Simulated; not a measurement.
All numbers below come from an electronic-structure code, DFT PBE, scalar-relativistic, plane waves, PAW. The screen uses 420 eV, coarse Γ-centred meshes (up to 0.6 Å⁻¹ on the start cell), Gaussian smearing of 0.2 eV, tolerances of 0.08 eV/Å and 0.8 GPa and 16 steps at most, with the symmetry of each start kept. No spin polarisation. Energies are free energies per atom, good to about 0.1 eV/atom between metallic cells, end volumes are rough, and groups of ends are read at 0.1 Å.

Two trial cells of Be₆S, not yet relaxed:

A.

```
CELL_PARAMETERS angstrom
3.95000 0.00000 0.00000
-1.97500 3.42080 0.00000
0.00000 0.00000 4.75000
ATOMIC_POSITIONS crystal
Be 0.66670 0.66670 0.32000
Be 0.33330 0.00000 0.32000
Be 0.00000 0.33330 0.32000
Be 0.66670 0.00000 0.68000
Be 0.00000 0.66670 0.68000
Be 0.33330 0.33330 0.68000
S 0.00000 0.00000 0.00000
```

B.

```
CELL_PARAMETERS angstrom
4.55112 0.00000 0.00000
-2.27556 3.94138 0.00000
0.00000 0.00000 4.21747
ATOMIC_POSITIONS crystal
Be 0.66886 0.66886 0.26073
Be 0.00000 0.66886 0.73927
Be 0.66886 0.00000 0.73927
Be 0.33114 0.33114 0.73927
Be 0.00000 0.33114 0.26073
Be 0.33114 0.00000 0.26073
S 0.00000 0.00000 0.00000
```

Task: Does the order of the two change on relaxation?

Result: As given, A is lower by 0.50 eV/atom. Relaxed, both fall into the same structure. A goes from P-31m at 9.2 Å³/atom to P-31m at 10.3 Å³/atom and gains 0.17 eV/atom. B goes from P-31m at 10.8 Å³/atom to P-31m at 10.3 Å³/atom and gains 0.66 eV/atom. The closest pair in A goes from Be–S at 2.01 Å to Be–Be at 2.21 Å. The closest pair in B goes from Be–S at 1.87 Å to Be–Be at 2.21 Å. At the end, in A: around Be lie 9 Be at 2.21–2.25 Å and 1 S at 2.26 Å; S has 6 Be at 2.26 Å.

Of two of the runs behind this (PBE cell relaxation; inputs of 7 atoms), the shorter took 19 s of wall time and the longer 40 s, on one thread of Intel Xeon at 2.5 GHz (Skylake/Cascade Lake). Launch command: `dft run input.yaml --threads 1 --pin off --max-ram 2560MiB --backend cpu --events-out ev --progress --plain --runs-dir out`. The hosts were shared, so the times are rough. The program was a development build.
